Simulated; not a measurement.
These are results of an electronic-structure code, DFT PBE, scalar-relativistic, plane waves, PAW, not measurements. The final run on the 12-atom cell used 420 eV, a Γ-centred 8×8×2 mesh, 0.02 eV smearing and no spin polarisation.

Formation energies are uncorrected and count from the elements' standard states at the same level.

Task: Find a candidate tetragonal semiconductor that holds Sn and 2 more elements, with a gap near 0.7 eV, a formation energy near −1.22 eV/atom and a density near 5.8 g/cm³, in a cell of 12 atoms. Its symmetry should be P4mm (No. 99).

Result: Sn5GeO6, space group P4mm (No. 99). Sn on its first site is surrounded by 4 O at 2.25 Å; around Sn on its second site lie 4 O at 2.25 Å; around Ge lie 4 O at 2.14 Å; O on its first site has 4 Sn at 2.24–2.25 Å and 4 O at 2.71 Å; 5 more sites not described.

```
Sn Ge O
1.0
     3.82993    0.00000    0.00000
     0.00000    3.82993    0.00000
     0.00000    0.00000   14.97398
Sn Ge O
5 1 6
Direct
  0.00000 0.00000 0.08446
  0.00000 0.00000 0.40424
  0.00000 0.00000 0.74302
  0.50000 0.50000 0.58646
  0.50000 0.50000 0.92761
  0.50000 0.50000 0.26150
  0.00000 0.50000 0.00575
  0.00000 0.50000 0.32597
  0.00000 0.50000 0.66464
  0.50000 0.00000 0.00575
  0.50000 0.00000 0.32597
  0.50000 0.00000 0.66464
```

The volume per atom is 18.3 Å³, the density is 5.8 g/cm³ and the formation energy is −1.217 eV/atom. The gap on the 8×8×2 mesh of the 12-atom cell is 0.70 eV.

The cell was found from a structure generator's guess, not taken from experiment. The answer needn't be unique; the calculation gave this one.

Weakly bound directions are ill-defined at this level, which has no dispersion term. Kohn–Sham gaps at this level usually fall short of measured ones. A structure relaxed within its symmetry needn't be a true minimum.

Wall-clock times with 12 atoms in the input, where recorded: PBE single point, 13 s; PBE cell relaxation (2 runs), 2.1 to 3.9 min each. They ran on one thread of Intel Xeon Platinum 8488C (Sapphire Rapids). Launch command: `dft run input.yaml --threads 1 --pin off --max-ram 2560MiB --backend cpu --events-out ev --progress --plain --runs-dir out`. The times give a sense of scale, and aren't a controlled comparison. The hosts were shared with other jobs. The program was a development build.
